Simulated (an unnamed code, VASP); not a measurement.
## Hf: VASP and the unnamed code over several settings

```
Hf
1.0
     2.91381    0.00000    0.00000
     0.00000    2.91381    0.00000
     0.00000    0.00000    2.91381
Hf
1
Direct
  0.50000 0.50000 0.50000
```

The cell was built by a generator and needn't be a form met in nature.

Single points on this cell with VASP 6.6.1 and the unnamed code. Each row is one pair of runs. Alike in all rows: spin: off; VASP's potentials, cutoff: VASP PAW PBE potentials, release 64 (Hf_pv), 520 eV; the unnamed code's potentials, cutoff: unnamed-code PAW, 420 eV.

| level | k mesh | smearing | gap on the k mesh at the Fermi level (eV), VASP | gap on the k mesh at the Fermi level (eV), the unnamed code | pressure (GPa), VASP | pressure (GPa), the unnamed code |
| --- | --- | --- | --- | --- | --- | --- |
| PBE | 9 × 9 × 9 | fermi-dirac, width 0.05 eV | none | ? | -0.2 | ? |
| PBE | 9 × 9 × 9 | gaussian, width 0.011 eV | none | none | 0.6 | 0.4 |
| PBE0 | 5 × 5 × 5 | fermi-dirac, width 0.05 eV | none | none | -0.5 | 1.2 |
| PBEsol-based global hybrid | 5 × 5 × 5 | fermi-dirac, width 0.05 eV | none | none | -3.3 | -1.6 |
| B3LYP | 5 × 5 × 5 | fermi-dirac, width 0.05 eV | none | none | 2.3 | 3.4 |

Task: Fill in what the unnamed code gave in row 1.

Result: gap on the k mesh at the Fermi level (eV): none; pressure (GPa): 0.1.

A gap of «none» marks a metal or a gap that the smearing closes.

Caveats: the k mesh is coarse (spacing up to 0.43 Å⁻¹), so the values aren't converged, least of all with exact exchange (some rows); the PAW data sets were made with another functional, which shifts forces and pressure a little (VASP); the k mesh is coarse (spacing up to 0.43 Å⁻¹), so the values aren't converged (VASP); the PAW data sets come from PBE, with cores solved anew for the run's functional, which leaves a small shift of forces and pressure (unnamed code); the thresholds are loose for stress (unnamed code).

Wall times: PBE single point in the unnamed code (2 runs), 0.62 to 0.72 s each on 1 to 2 threads. Between them, the runs used 1 to 2 threads of various AMD EPYC, Arm Neoverse and Intel Xeon processors, plus one NVIDIA H100 GPU for 3 of the runs. The times give a sense of scale, and aren't a controlled comparison. The hosts were shared, so the times are rough. The unnamed code was a development build.
